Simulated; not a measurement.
Level of theory: DFT PBE, scalar-relativistic, plane waves, PAW. Cutoff 420 eV, Γ-centred meshes of about 0.25 Å⁻¹ or finer for metals and 0.3 Å⁻¹ for insulators (2π included), Gaussian smearing. Collinear spin where magnetic atoms keep a moment.

All energies are static (0 K, no zero-point motion).

Two relaxed structures of Li3IrSe3:

A. (ferromagnetic moments up to 0.6 μB) Space group Pm-3m (No. 221), cubic, a = 5.216 Å. Li is surrounded by 4 Se at 2.61 Å; Ir has 6 Se at 2.61 Å; Se has 2 Ir at 2.61 Å and 4 Li at 2.61 Å.

B. (no moments) Space group R3m (No. 160), trigonal, a = 7.575 Å, c = 12.481 Å. Li is surrounded by 1 Se at 2.45 Å, 2 Se at 2.62 Å, 1 Ir at 2.89 Å and 2 Li at 3.00 Å; Ir is surrounded by 3 Se at 2.32 Å and 3 Li at 2.89 Å; around Se lie 1 Ir at 2.32 Å, 1 Li at 2.45 Å and 2 Li at 2.62 Å.

Question: Which is lower in energy, and by how much?

Answer: A is lower, by 11 meV/atom. A has space group Pm-3m (No. 221), 20.3 Å³/atom and no gap on its mesh; B has space group R3m (No. 160), 29.5 Å³/atom and a gap of 0.14 eV. Counting Se atoms around Ir and Li (those within 1.25 times the shortest such distance or 1.15 times the sum of covalent radii), A has Li 4, Ir 6 and B has Li 3, Ir 3. Their magnetic states differ too, which can make part of the margin. The denser one is the lower, and pressure would at first widen the difference. Both come from trial cells of a structure search, whose lowest cell (P3m1, 18.6 Å³/atom) lies 114 meV/atom below the lower of the two.

The k mesh leaves some 4 meV/atom of noise in the energy of each metallic cell. Spin–orbit coupling, which can matter for Ir, is left out. Kohn–Sham gaps at this level usually fall short of measured ones. The magnetic state reached may not be the lowest. Small gaps are read on the mesh alone, and bands can cross between its points. Cells relaxed within their symmetry can be saddle points. Some structure types and database cells were kept out of the candidates from the start, so a known form may be missing.

Run times: 3 of the runs behind this (PBE cell relaxation; inputs of 7 atoms) took 3.2 to 7.7 min of wall time each, on one thread of Intel Xeon at 2.5 GHz (Skylake/Cascade Lake). Launch command: `dft run input.yaml --threads 1 --pin off --max-ram 2560MiB --backend cpu --events-out ev --progress --plain --runs-dir out`. The hosts were shared, and the program was a development build.
